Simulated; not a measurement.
The calculation used DFT PBE, scalar-relativistic, plane waves, PAW. All cells share a 420 eV cutoff and Γ-centred k meshes spaced at most about 0.3 Å⁻¹ (about 0.25 or finer for metals, 2π included). No spin polarisation.

All energies are static (0 K, no zero-point motion).

Two forms of Ca2Ta3O were relaxed alike.

A.

```xyz
6
Lattice="3.9382 0.0000 0.0000 0.0000 3.9382 0.0000 0.0000 0.0000 9.1033" Properties=species:S:1:pos:R:3 pbc="T T T"
Ca    1.9691    1.9691    0.3153
Ca    0.0000    0.0000    3.0567
Ta    0.0000    1.9691    5.9906
Ta    1.9691    0.0000    5.9906
Ta    0.0000    0.0000    7.8624
O     0.0000    0.0000    0.8111
```

B.

```xyz
6
Lattice="5.3398 0.0000 0.0000 -2.6699 4.6244 0.0000 0.0000 0.0000 5.9357" Properties=species:S:1:pos:R:3 pbc="T T T"
Ca    0.0000    3.0829    2.9678
Ca    2.6699    1.5415    2.9678
Ta    2.6699    0.0000    0.0000
Ta   -1.3350    2.3122    0.0000
Ta    1.3350    2.3122    0.0000
O     0.0000    0.0000    0.0000
```

**Question.** Which would you expect to be lower, and how large is the difference?

**Answer.** A is lower, by 1.13 eV/atom. A has space group P4mm (No. 99), 23.5 Å³/atom and no gap on its mesh; B has space group P6/mmm (No. 191), 24.4 Å³/atom and no gap. Counting Ca or Ta atoms around O (for each partner element, those within 1.25 times its shortest distance or 1.15 times the sum of covalent radii, where it is the nearest in units of that sum or under 1.3), A has O 2 and B has O 6. The denser one is the lower, and pressure would at first widen the difference. In A, Ca on its first site is surrounded by 4 O at 2.83 Å and 4 Ta at 3.19 Å; Ta on a site of symmetry 2mm has 6 Ta at 2.72–2.78 Å and 2 Ca at 3.53 Å; around O lie 1 Ta at 2.05 Å, 1 Ca at 2.25 Å and 4 Ca at 2.83 Å; 2 more sites not described. In B, Ca has 3 Ca at 3.08 Å and 6 Ta at 3.34 Å; around Ta lie 4 Ta at 2.67 Å, 2 O at 2.67 Å and 4 Ca at 3.34 Å; O has 6 Ta at 2.67 Å. Both come from invented guesses.

These runs have no spin–orbit coupling, which can matter for Ta. A magnetic state wasn't ruled out in cells without spin, among them P4mm, P6/mmm. Cells relaxed within their symmetry can be saddle points.
